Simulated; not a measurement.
The elements of this relaxed trial crystal are hidden behind letters.

```
lattice vectors (Å)
   4.3882   -3.8611    0.0000
   4.3882    3.8611    0.0000
  -1.1352    0.0000    5.0090
fractional positions
X 0.2225 0.2225 0.4119
X 0.7775 0.7775 0.5881
Z 0.0000 0.0000 0.0000
Z 0.8827 0.3502 0.6836
Z 0.6498 0.1173 0.3164
Z 0.1173 0.6498 0.3164
Z 0.3502 0.8827 0.6836
```

The calculation used DFT PBE, scalar-relativistic, plane waves, PAW. The final run on the 7-atom cell used 420 eV, a Γ-centred 6×6×6 mesh, 0.10 eV smearing and no spin polarisation.

| Property | Result |
| --- | --- |
| Space group | C2/m (No. 12) |
| Conventional cell | a = 8.776 Å, b = 7.722 Å, c = 5.136 Å, β = 102.8° |
| Volume per atom | 24.25 Å³ |
| Density | 4.19 g/cm³ |
| Formation energy | 0.00 eV/atom |
| Gap on the 6×6×6 mesh of the 7-atom cell | 0 eV (a metal) |

Energies are uncorrected and count from the elements' standard states at the same level.

Question: X is a p-block element of period 3 and Z is a p-block element of period 4. Which elements are they?

Answer: X = Al, Z = As, so the formula is Al2As5. Density times volume gives a mean mass of 4.19 × 24.25/1.6605 = 61.2 u per atom, and this set has 61.2 u. Al is surrounded by 5 As at 2.54–2.60 Å; As on a site of symmetry 2/m has 2 Al at 2.54 Å and 4 As at 2.77 Å; around As on a site of symmetry 1 lie 1 As at 2.46 Å, 2 Al at 2.58–2.60 Å and 1 As at 2.77 Å. Other sets within the hints have nearly the same mass, so mass alone doesn't settle it; this one was computed.

An odd number of electrons in the primitive cell allows no gap without spin; a larger cell or a magnetic state could open one. The cell is a metal run without spin; a magnetic state may lie lower. Symmetry constrained the relaxation, so the result can be a saddle point. Another cell of the same search, in P3m1, lies 185 meV/atom lower, so this cell isn't the stable form at this level.

Cost: 3 of the runs behind this (PBE cell relaxation; inputs of 7 to 14 atoms) took 3.1 to 17 min of wall time each, on one thread of Intel Xeon at 2.7 GHz. Launch command: `dft run input.yaml --threads 1 --pin off --max-ram 2560MiB --backend cpu --events-out ev --progress --plain --runs-dir out`. The hosts were shared, so the times are rough. The program was a development build.
